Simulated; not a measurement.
Ba₂TeSe as one 4-atom ordering (R-3m) on the rocksalt lattice, relaxed with r2SCAN, was run in a plane-wave code under altered settings. All numbers are computed, without spin polarisation but where a row says otherwise.

```
CELL_PARAMETERS angstrom
2.42012 1.39726 7.93170
-2.42012 1.39726 7.93170
0.00000 -2.79452 7.93170
ATOMIC_POSITIONS crystal
Se 0.00000 0.00000 0.00000
Te 0.50000 0.50000 0.50000
Ba 0.25487 0.25487 0.25487
Ba 0.74513 0.74513 0.74513
```

The base run's other keys:
```yaml
kpoints:
  mp_grid: { grid: [4, 4, 4] }
hamiltonian:
  xc: hse06
scf:
  occupations: { method: fixed }
  n_extra_bands: 5
```

It takes 16 iterations with 3117 plane waves at 420 eV and 13 k points, and leaves a mean stress of -0.21 GPa. The gap over this mesh is 2.426 eV. It ran on 4 threads of Arm Neoverse N1, on a shared host.

Outcomes, with energy and stress as changes against the base:

| setting | outcome | ΔF (meV/atom) | Δ mean stress (GPa) | gap on the mesh (eV) | iterations | wall time |
| --- | --- | --- | --- | --- | --- | --- |
| scf.exx.singularity: regularized | converged | +0.1 | 0.0 | 2.426 | 16 | 94 s |
| PBE hybrid, exx coeff 0.5, omega 0.3 1/Å | converged | – | -0.2 | 2.823 | 22 | 110 s |

A dash marks a value that wasn't obtained or can't be compared. Stress is positive in compression. The base took 95 s.

- PBE hybrid, exx coeff 0.5, omega 0.3 1/Å. That is 50 % exact exchange, screened with ω = 0.3 1/Å, against HSE06's 25 % screened at 0.208 1/Å. The mean stress moves by -0.2 GPa and the gap on the mesh by +0.397 eV (to 2.823). Totals of different functionals aren't comparable.

Within 1 meV an atom, 0.1 GPa and 0.005 eV of the base stay: scf.exx.singularity: regularized.

Spin-orbit coupling is left out, which matters wherever the heavy atoms make up the band edges.

The program warns that its thresholds are loose for a hybrid's stress.
